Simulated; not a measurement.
# MgZnO2 (R-3m): charge-density difference against the sublattices

Program: the Python package of the program. Level of theory: DFT LDA, plane waves, PAW. These are calculated values, not measurements.

## 1. The structure

Symmetry: R-3m, No. 166, trigonal system. The conventional cell has a = 3.044 Å, b = 3.044 Å, c = 14.839 Å, α = 90.00°, β = 90.00°, γ = 120.00°. Mg (site symmetry -3m) has 6 O at 2.12 Å as nearest neighbours. Around Zn (site symmetry -3m) lie 6 O at 2.17 Å. O (site symmetry 3m) is surrounded by 3 Mg at 2.12 Å and 3 Zn at 2.17 Å.

The script holds or builds the structure itself.

## 2. The code

mgzno2.py

```python
"""Charge transfer in MgZnO2 from a density difference."""

import dft as az
import numpy as np

SMEARING = "Fermi-Dirac"
WIDTH_EV = 0.1
CUTOFF_EV = 460
KGRID = (8, 8, 8)

VECTORS = np.array([
    [1.521814, 0.87862, 4.94647],
    [-1.521814, 0.87862, 4.94647],
    [0.0, -1.757239, 4.94647],
])
SITES = [
    ("Mg", (0.0, 0.0, 0.0)),
    ("Zn", (0.5, 0.5, 0.5)),
    ("O", (0.252913, 0.252913, 0.252913)),
    ("O", (0.747087, 0.747087, 0.747087)),
]


def on_lattice(cell):
    crystal = az.Crystal(lattice=az.Lattice.of(cell))
    for symbol, position in SITES:
        crystal = crystal.atom(symbol, position)
    return crystal


def main() -> None:
    # one cutoff and one grid for all runs, so that the fields can be subtracted
    def solve(crystal):
        return (
            crystal.calculation()
            .occupations(SMEARING, width=WIDTH_EV)
            .functional(az.Functional.LDA)
            .basis(CUTOFF_EV, grid_basis="typed")
            .kpoints(*KGRID)
            .density()
            .run(threads=1)
        )


    whole = solve(on_lattice(VECTORS))
    difference = whole.density().channels[0].density_e_per_ang3.copy()
    binding = whole.report["free_energy_ev"]
    for element in ["Mg", "Zn", "O"]:
        part = az.Crystal(lattice=az.Lattice.of(VECTORS))
        for symbol, position in SITES:
            if symbol == element:
                part = part.atom(symbol, position)
        alone = solve(part)
        difference -= alone.density().channels[0].density_e_per_ang3
        binding -= alone.report["free_energy_ev"]
        print(f"{element} sublattice: {alone.report['n_electrons']:g} electrons, {alone.report['n_iterations']} iterations")

    voxel = abs(np.linalg.det(VECTORS)) / difference.size
    print(f"energy of the crystal less its unpolarised sublattices: {binding / len(SITES):.4f} eV/atom")
    print(f"net charge of the difference {difference.sum() * voxel:.5f} e, charge moved {0.5 * np.abs(difference).sum() * voxel:.3f} e")
    print(f"extremes {difference.min():.4f} and {difference.max():.4f} e/A^3")
    for (symbol, position) in SITES:
        index = tuple(int(round(p * n)) % n for p, n in zip(position, difference.shape))
        print(f"  change of the pseudo-density at the grid point nearest {symbol}: {difference[index]:+.4f} e/A^3")


if __name__ == "__main__":
    main()
```

## 3. What the engine is handed

The package turns the script's settings into the engine's input (first run):

```yaml
crystal:
  lattice:
    - [1.521814, 0.87862, 4.94647]
    - [-1.521814, 0.87862, 4.94647]
    - [0.0, -1.757239, 4.94647]
  atoms:
    - { symbol: Mg, position: [0.0, 0.0, 0.0] }
    - { symbol: Zn, position: [0.5, 0.5, 0.5] }
    - { symbol: O, position: [0.252913, 0.252913, 0.252913] }
    - { symbol: O, position: [0.747087, 0.747087, 0.747087] }
basis:
  ecutwfc: 460.0
  fft_grid_basis: typed
kpoints:
  mp_grid:
    grid: [8, 8, 8]
hamiltonian:
  xc: lda
scf:
  occupations:
    method: fermi_dirac
    width: 0.1
output:
  write_density: true
```

## 4. Launch

Command:

```console
python mgzno2.py
```

Q: Estimate wall time and peak memory on 1 thread of Arm Neoverse V1, shared host.

About 7.3 s, with a peak of 0.41 GiB.
